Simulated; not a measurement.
The cell is a computed one, relaxed with DFT PBE, scalar-relativistic, plane waves, PAW, from a structure search; it needn't be the ground state.

```yaml
crystal:
  lattice:
    - [2.33559, 1.34845, 6.61832]
    - [-2.33559, 1.34845, 6.61832]
    - [0.00000, -2.69690, 6.61832]
  atoms:
    - { symbol: Ta, position: [0.85916, 0.85916, 0.85916] }
    - { symbol: Ta, position: [0.56978, 0.56978, 0.56978] }
    - { symbol: Ta, position: [0.14083, 0.14083, 0.14083] }
    - { symbol: Ta, position: [0.43023, 0.43023, 0.43023] }
    - { symbol: Ta, position: [0.71271, 0.71271, 0.71271] }
    - { symbol: Ta, position: [0.28729, 0.28729, 0.28729] }
    - { symbol: Mo, position: [0.00000, 0.00000, 0.00000] }
```

Kinematic powder pattern with Cu Kα radiation (1.5418 Å), neutral-atom form factors and the Lorentz–polarisation factor, no thermal motion; peaks from 8° to 90° over 1 % of the strongest.

**Question.** What powder pattern does it give?

**Answer.** The strongest line lies at 38.55°.

```csv
2θ (°),d (Å),I (%)
13.38,6.618,1.7
22.43,3.964,1.9
28.46,3.136,1.1
31.57,2.834,1.9
38.55,2.336,100
38.77,2.322,98
55.83,1.647,34
69.74,1.349,18
69.89,1.346,35
70.34,1.338,17
82.62,1.168,11
83.19,1.161,11
```

Time and hardware: one of the runs behind this, the PBE cell relaxation (7 atoms in its input), took 8.8 min of wall time on one thread of Arm Neoverse V2, with a peak memory of 1.1 GiB. Command: `dft run input.yaml --threads 1 --pin off --max-ram 2560MiB --backend cpu --events-out ev --progress --plain --runs-dir out`. The host was shared with other jobs. The program was a development build.
